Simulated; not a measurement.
**EuGe2 (AlB2 type): a single-point run**

Wanted: a converged single-point run for EuGe2 (AlB2 type), and a check of what comes out. The structure is shown as the input types it.

Method: DFT PBE, scalar-relativistic, plane waves, PAW.

1 further run of the same task is left out (it didn't finish). Runs told in other sessions of the task aren't counted.

### 1 The starting structure

The structure is hexagonal, space group P6/mmm (No. 191). Conventional cell: a = 4.415 Å, b = 4.415 Å, c = 4.217 Å, α = 90.00°, β = 90.00°, γ = 120.00°. Eu (site symmetry 6/mmm) is surrounded by 12 Ge at 3.31 Å. Ge (site symmetry -6m2) is surrounded by 3 Ge at 2.55 Å and 6 Eu at 3.31 Å.

Structure file:

```xyz
3
Lattice="4.4149 0.0000 0.0000 -2.2075 3.8234 0.0000 0.0000 0.0000 4.2170" Properties=species:S:1:pos:R:3 pbc="T T T"
Eu    0.0000    0.0000    0.0000
Ge    0.0000    2.5489    2.1085
Ge    2.2075    1.2745    2.1085
```

### 2 The run

The input, input.yaml:

```yaml
crystal:
  lattice:
    - [4.414905075727, -2.886739026265e-11, 0.0]
    - [-2.207452537839, 3.823419950891, 0.0]
    - [0.0, 0.0, 4.2170468042]
  atoms:
    - { symbol: Eu, position: [0.0, 0.0, 0.0], spin: 7.0 }
    - { symbol: Ge, position: [0.3333333333333, 0.6666666666667, 0.5] }
    - { symbol: Ge, position: [0.6666666666667, 0.3333333333333, 0.5] }
basis:
  ecutwfc: 420
  ecutrho_ratio: 4
kpoints:
  mp_grid: { grid: [10, 10, 8] }
hamiltonian:
  xc: pbe
scf:
  occupations: { method: gaussian, width: 5.0 }
  max_iter: 100
output:
  forces: true
  stress: true
magnetization:
  spin_polarized: true
```

Launch:

```bash
dft run input.yaml --threads 2 --pin off --max-ram 2662MiB --backend cpu --events-out ev --progress --plain --runs-dir out
```

What happens when this is run?

The run converged and reported no error, with warnings (seeded moment not kept). It gives a pressure of 16 GPa, which is large; a structure far from rest gives such values too, whatever the setting.

In the input, scf.occupations.width is 5.0. The width is far wider than usual, so occupations near the Fermi level are blurred and the entropy term grows.

Run again and compare: set scf.occupations.width to 0.05.

Of two timed runs behind this (inputs of 3 atoms), the shorter took 49 s of wall time and the longer 88 s, on 2 threads of Arm Neoverse V2. The hosts were shared with other jobs. The program was a development build.
